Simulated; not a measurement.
## Structures of Zn₃Se: which is lowest?

Plane-wave DFT with scalar-relativistic PAW potentials, cutoff 420 eV, Γ-centred meshes chosen by cell and gap, Gaussian smearing with energies taken to zero width. Every cell was relaxed (cell and atoms) in a run of its own, within the symmetry of its start. Functional: PBE.

Relaxed structures (starts from databases or built by putting these elements on another compound's sites):
A. Pm-3n, 8 atoms in the computed cell, a = 5.282 Å; sites (symmetry × multiplicity) Zn -4m.2 × 6, Se m-3. × 2; start: built
B. P6_3/mmc, 8 atoms in the computed cell, a = 4.940 Å, c = 7.708 Å; sites (symmetry × multiplicity) Zn -6m2 × 2 + 3m. × 4, Se -6m2 × 2; start: built
C. Pm-3m, 4 atoms in the computed cell, a = 4.145 Å; sites (symmetry × multiplicity) Zn 4/mm.m × 3, Se m-3m × 1; start: built

Question: Rank them by energy. Could pressure change the order?

Answer:
| structure | group | E − E(lowest) (meV/atom) | V (Å³/atom) | gap on mesh (eV) |
| --- | --- | --- | --- | --- |
| C | Pm-3m | 0.0 | 17.80 | 0.00 |
| A | Pm-3n | 63 | 18.42 | 0.00 |
| B | P6_3/mmc | 142 | 20.36 | 0.00 |

C is lowest, 63 meV/atom under A. The lowest is also the densest of these, so pressure wouldn't bring one of the others in at first order. Other structures may lie lower than all of these, and vibrations aren't counted.

Spin polarisation was left out, and a magnetic state may lie lower.

Cost: 3 timed runs behind this (PBE cell relaxation; inputs of 4 to 8 atoms) took 24 s to 4.7 min of wall time each, on one thread of Intel Xeon 6975P-C (Granite Rapids). Launch command: `dft run input.yaml --threads 1 --pin off --max-ram 2560MiB --backend cpu --events-out ev --progress --plain --runs-dir out`. The hosts were shared with other jobs. The program was a development build.
